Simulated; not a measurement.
Level of theory: DFT PBE, scalar-relativistic, plane waves, PAW. All cells share a 420 eV cutoff and Γ-centred k meshes spaced at most about 0.3 Å⁻¹ (2π included). No spin polarisation.

Temperature and zero-point effects are left out.

Two forms of Na3LaO3 were relaxed alike.

A.

```yaml
crystal:
  lattice:
    - [-2.32209, 2.32209, 5.80834]
    - [2.32209, -2.32209, 5.80834]
    - [2.32209, 2.32209, -5.80834]
  atoms:
    - { symbol: Na, position: [0.14472, 0.64472, 0.50000] }
    - { symbol: Na, position: [0.64472, 0.14472, 0.50000] }
    - { symbol: Na, position: [0.97390, 0.97390, 0.00000] }
    - { symbol: La, position: [0.38917, 0.38917, 0.00000] }
    - { symbol: O, position: [0.44603, 0.94603, 0.50000] }
    - { symbol: O, position: [0.94603, 0.44603, 0.50000] }
    - { symbol: O, position: [0.18947, 0.18947, 0.00000] }
```

B.

```yaml
crystal:
  lattice:
    - [-2.20306, 2.45310, 5.65223]
    - [2.20306, -2.45310, 5.65223]
    - [2.20306, 2.45310, -5.65223]
  atoms:
    - { symbol: Na, position: [0.31989, 0.81989, 0.50000] }
    - { symbol: Na, position: [0.87617, 0.37617, 0.50000] }
    - { symbol: Na, position: [0.03012, 0.03012, 0.00000] }
    - { symbol: La, position: [0.60975, 0.60975, 0.00000] }
    - { symbol: O, position: [0.09266, 0.59266, 0.50000] }
    - { symbol: O, position: [0.52682, 0.02682, 0.50000] }
    - { symbol: O, position: [0.81116, 0.81116, 0.00000] }
```

Question: Which would you expect to be lower, and how large is the difference?

Answer: B is lower, by 8 meV/atom. A has space group I4mm (No. 107), 17.9 Å³/atom and a gap of 1.03 eV on its mesh; B has space group Imm2 (No. 44), 17.5 Å³/atom and a gap of 1.28 eV. Counting O atoms around La and Na (those within 1.25 times the shortest such distance or 1.15 times the sum of covalent radii; a slash parts the counts of unlike sites), A has Na 3/5, La 5 and B has Na 3/4/5, La 5. In A, around Na on a site of symmetry 2mm lie 3 O at 2.31–2.38 Å, 2 Na at 3.05 Å, 4 Na at 3.28 Å, 1 O at 3.50 Å and 4 La at 3.67–3.77 Å; La is surrounded by 5 O at 2.32–2.41 Å, 4 Na at 3.43 Å and 8 Na at 3.67–3.77 Å; O on a site of symmetry 2mm has 3 Na at 2.31–2.34 Å and 2 La at 2.41 Å; 2 more sites not described. In B, around Na on its first site lie 4 O at 2.34–2.57 Å, 6 Na at 3.36–3.42 Å, 2 La at 3.41 Å, 2 Na at 3.95 Å and 2 La at 3.95 Å; around La lie 5 O at 2.28–2.46 Å, 10 Na at 3.41–3.73 Å and 2 Na at 3.95 Å; O on its first site has 4 Na at 2.31–2.57 Å and 2 La at 2.46 Å; 4 more sites not described. Origin: A, invented; B, invented, then shaken at random and relaxed again. The lowest form computed isn't among them: it has space group Pm-3m (No. 221), 16.8 Å³/atom and lies 36 meV/atom below the best shown.

Kohn–Sham gaps at this level usually fall short of measured ones. Cells relaxed within their symmetry can be saddle points. Some candidate types were left out of the draw beforehand, so a known form may be missing.
